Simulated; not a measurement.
This CdHg2O3 structure is the end of a relaxation. The cell was found from a structure generator's guess, not taken from experiment.

Computed with an electronic-structure code, DFT PBE, scalar-relativistic, plane waves, PAW. Cutoff 420 eV, Γ-centred mesh, Gaussian smearing, no spin polarisation.

```
CELL_PARAMETERS angstrom
-1.73636 2.39109 5.23243
1.73636 -2.39109 5.23243
1.73636 2.39109 -5.23243
ATOMIC_POSITIONS crystal
Cd 0.50000 0.00000 0.50000
Hg 0.16674 0.66674 0.50000
Hg 0.83326 0.33326 0.50000
O 0.65769 0.65769 0.00000
O 0.00000 0.00000 0.00000
O 0.34231 0.34231 0.00000
```

Energies over the elements count from the elements' standard structures at the same level (O₂ as a molecule), with no fitted energy shifts. The references include crystalline Hg.

(1) Find its symmetry and describe it.

(2) How far does it lie from the elements in energy?

(3) Is it a metal?

## Answers

(1) Immm (No. 71), with Cd and Hg ordered on rock salt sites. Conventional cell: a = 3.473 Å, b = 4.782 Å, c = 10.465 Å. Cd is surrounded by 6 O at 2.39–2.40 Å; Hg has 6 O at 2.39–2.53 Å; around O on a site of symmetry mm2 lie 4 Hg at 2.39–2.53 Å and 2 Cd at 2.40 Å; O on a site of symmetry mmm has 2 Cd at 2.39 Å and 4 Hg at 2.46 Å.

(2) −0.42 eV/atom.

(3) Yes, bands cross the Fermi level on the 14×14×14 mesh.

The last run used a 14×14×14 mesh for its 6-atom cell and Gaussian smearing of 0.10 eV. These runs have no spin–orbit coupling, which can matter for Hg. Symmetry constrained the relaxation, so the result can be a saddle point. Another cell of CdHg2O3 relaxed alike, in C2, lies 131 meV/atom lower, so this cell isn't the stable form at this level.

Wall time of the runs with 6 atoms in the input, where recorded: PBE single point, 24 s; PBE cell relaxation (3 runs), 4.1 to 23 min each. They ran on one thread of Intel Xeon Platinum 8259CL (Skylake/Cascade Lake). Launch command: `dft run input.yaml --threads 1 --pin off --max-ram 2560MiB --backend cpu --events-out ev --progress --plain --runs-dir out`. Each time covers all that its run computed. The hosts were shared, and the program was a development build.
